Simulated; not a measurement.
This run works on a generated trial structure, not on a known crystal.

Input and command of a plane-wave DFT calculation:

```yaml
crystal:
  lattice:
    - [1.5896577627, 0.9177893372, 5.1902523291]
    - [-1.5896577627, 0.9177893372, 5.1902523291]
    - [0.0, -1.8355786744, 5.1902523291]
  atoms:
    - { symbol: Si, position: [0.5004073278, 0.5004073278, 0.5004073278] }
    - { symbol: Ge, position: [0.9995796831, 0.9995796831, 0.9995796831] }
    - { symbol: C, position: [0.6214696351, 0.6214696351, 0.6214696351] }
    - { symbol: C, position: [0.1285433539, 0.1285433539, 0.1285433539] }
basis:
  ecutwfc: 420
kpoints:
  mp_grid: { grid: [12, 12, 12] }
hamiltonian:
  xc: pbe
scf:
  occupations: { method: gaussian, width: 0.02 }
output:
  forces: true
  stress: true
  eigenvalues: true
  write_density: true
  write_potential: true
  elf: true
  volumetric_format: npy
relax:
  adjacent_minimum: "off"
  f_tol: 0.01
  max_steps: 80
  cell: { stress_tol: 0.05 }
```

```bash
dft run input.yaml --threads 1 --pin off --max-ram 2560MiB --backend cpu --events-out ev --progress --plain --runs-dir out
```

Processor: Intel(R) Xeon(R) Processor @ 2.50GHz (Skylake/Cascade Lake), 1 thread, on a host shared with other jobs.

**Question.** Estimate time, memory and problem size.

**Answer.** About 2.4 min, peak memory 0.5 GiB. It solves 17 bands at 189 k points (after reduction by symmetry) with about 893 plane waves (on the last cell), in 19 SCF iterations over 4 ionic steps.
